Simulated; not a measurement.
All numbers below come from DFT PBE, scalar-relativistic, plane waves, PAW. All cells share a 420 eV cutoff and Γ-centred k meshes spaced about 0.3 Å⁻¹ or finer (0.25 for metals, 2π included). These runs have no spin polarisation.

These are static total energies at zero pressure.

Two relaxed structures of Cu₂MoN₃:

A.

```yaml
crystal:
  lattice:
    - [3.77918, 0.00000, 0.00000]
    - [0.00000, 3.77918, 0.00000]
    - [0.00000, 0.00000, 5.42298]
  atoms:
    - { symbol: Cu, position: [0.50000, 0.50000, 0.68918] }
    - { symbol: Cu, position: [0.50000, 0.50000, 0.16433] }
    - { symbol: Mo, position: [0.00000, 0.00000, 0.40170] }
    - { symbol: N, position: [0.00000, 0.00000, 0.72531] }
    - { symbol: N, position: [0.00000, 0.50000, 0.26775] }
    - { symbol: N, position: [0.50000, 0.00000, 0.26775] }
```

B.

```yaml
crystal:
  lattice:
    - [2.95430, 0.00000, 0.00000]
    - [-1.47715, 2.55850, 0.00000]
    - [0.00000, 0.00000, 8.12401]
  atoms:
    - { symbol: Cu, position: [0.33333, 0.66667, 0.36296] }
    - { symbol: Cu, position: [0.66667, 0.33333, 0.63704] }
    - { symbol: Mo, position: [0.00000, 0.00000, 0.00000] }
    - { symbol: N, position: [0.33333, 0.66667, 0.85312] }
    - { symbol: N, position: [0.66667, 0.33333, 0.14688] }
    - { symbol: N, position: [0.00000, 0.00000, 0.50000] }
```

Task: Which would you expect to be lower, and how large is the difference?

Result: B is lower, by 125 meV/atom. A has space group P4mm (No. 99), 12.9 Å³/atom and no gap on its mesh; B has Cu and Mo ordered on rock salt sites, space group P-3m1 (No. 164), 10.2 Å³/atom and no gap. Counting N atoms around Cu and Mo (those within 1.25 times the shortest such distance or 1.15 times the sum of covalent radii; a plus sign parts nearer from farther groups; the shortest distance is added where it is long for a bond; a slash parts the counts of unlike sites), A has Cu 4/4+4 from 2.7 Å, Mo 1+4 and B has Cu 3+3, Mo 6. The denser one is the lower, and pressure would at first widen the difference. Even the lower one lies +0.52 eV/atom against the reference forms of the elements (uncorrected), so neither is stable at this level. In A, Cu on its first site is surrounded by 1 Cu at 2.58 Å, 4 N at 2.68 Å, 1 Cu at 2.85 Å, 4 N at 2.97 Å and 4 Mo at 3.09 Å; Mo has 1 N at 1.75 Å, 4 N at 2.02 Å and 8 Cu at 2.97–3.09 Å; N on a site of symmetry 4mm is surrounded by 1 Mo at 1.75 Å and 4 Cu at 2.68 Å; 2 more sites not described. In B, Cu is surrounded by 3 N at 2.04 Å and 3 N at 2.45 Å; Mo has 6 N at 2.08 Å; N on a site of symmetry 3m has 3 Mo at 2.08 Å and 3 Cu at 2.45 Å; 1 more site not described. Both come from trial cells of a structure search, whose lowest cell (Cm, 10.9 Å³/atom) lies 181 meV/atom below the lower of the two.

Trial moments fell under 0.15 μB along the way in P4mm; another start might hold them. With atoms moved at random, B (by 181 meV/atom) fell into a lower structure. A had no clear such test and can be a saddle point. Some candidate types were left out of the draw beforehand, so a known form may be missing.

Wall time of the runs, where recorded: PBE cell relaxation (4 runs, 6 atoms), 51 s to 8.4 min each on 1 to 4 threads; PBE phonon run, 12 min on 3 threads. They ran on Arm Neoverse V1. Launch command of the longest: `dft run input.yaml --threads 3 --pin off --max-ram 7680MiB --backend cpu --events-out ev --progress --plain --runs-dir out`. The times give a sense of scale, and aren't a controlled comparison. The hosts were shared with other jobs. The program was a development build.
